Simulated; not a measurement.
# Al₆CoNi₅ (P4/mmm)

Method: DFT PBE, scalar-relativistic, plane waves, PAW.

Settings: cutoff 420 eV, Γ-centred mesh 14×14×4 on the computed 12-atom cell, Gaussian smearing of 0.10 eV; collinear spin from starting moments 0.0 0.0 0.0 0.0 0.0 0.0 -0.4 0.0 0.0 0.0 0.0 0.0 μB.

The structure is relaxed at this level of theory with its symmetry kept, and needn't be the ground state of this composition.

Space group P4/mmm (No. 123), tetragonal, a = 2.885 Å, c = 17.353 Å. Al on its first site is surrounded by 4 Co at 2.48 Å, 4 Ni at 2.51 Å and 6 Al at 2.82–2.91 Å; around Al on its second site lie 8 Ni at 2.50–2.51 Å and 6 Al at 2.88–2.91 Å; around Al on its third site lie 8 Ni at 2.50 Å and 6 Al at 2.88–2.91 Å; Co is surrounded by 8 Al at 2.48 Å, 2 Ni at 2.87 Å and 4 Co at 2.88 Å; Ni on a site of symmetry 4mm has 8 Al at 2.51 Å, 1 Co at 2.87 Å and 5 Ni at 2.88–2.90 Å; around Ni on a second site of symmetry 4mm lie 8 Al at 2.50 Å and 6 Ni at 2.88–2.91 Å; 1 more site not described.

| Quantity | Value |
| --- | --- |
| Volume per atom | 12.04 Å³ |
| Formation energy from the elements' standard states (uncorrected) | -0.638 eV/atom |
| Kohn–Sham band gap | none (metal) |
| Density of states at the Fermi level | 6.0 states/eV per cell |
| Orbital (Löwdin) character within 0.5 eV of the Fermi level | Ni 3d 50 %, Al 3p 24 %, Co 3d 15 % |
| Total moment | -0.33 μB per cell |
| Moment by site (μB) | Co7 -0.34 |

Only this magnetic start was tried.

The cell was found from a structure generator's guess, not taken from experiment. Löwdin shares on free-atom orbitals overweight diffuse shells.

Of two of the runs behind this (inputs of 12 atoms), the shorter took 1.8 min of wall time and the longer 4.4 min, on 4 threads of Intel Xeon Platinum 8375C (Ice Lake). For example: PBE cell relaxation, 4.4 min. Launch command: `dft run input.yaml --threads 4 --pin off --max-ram 8192MiB --backend cpu --events-out ev --progress --plain --runs-dir out`. The hosts were shared with other jobs. The program was a development build.
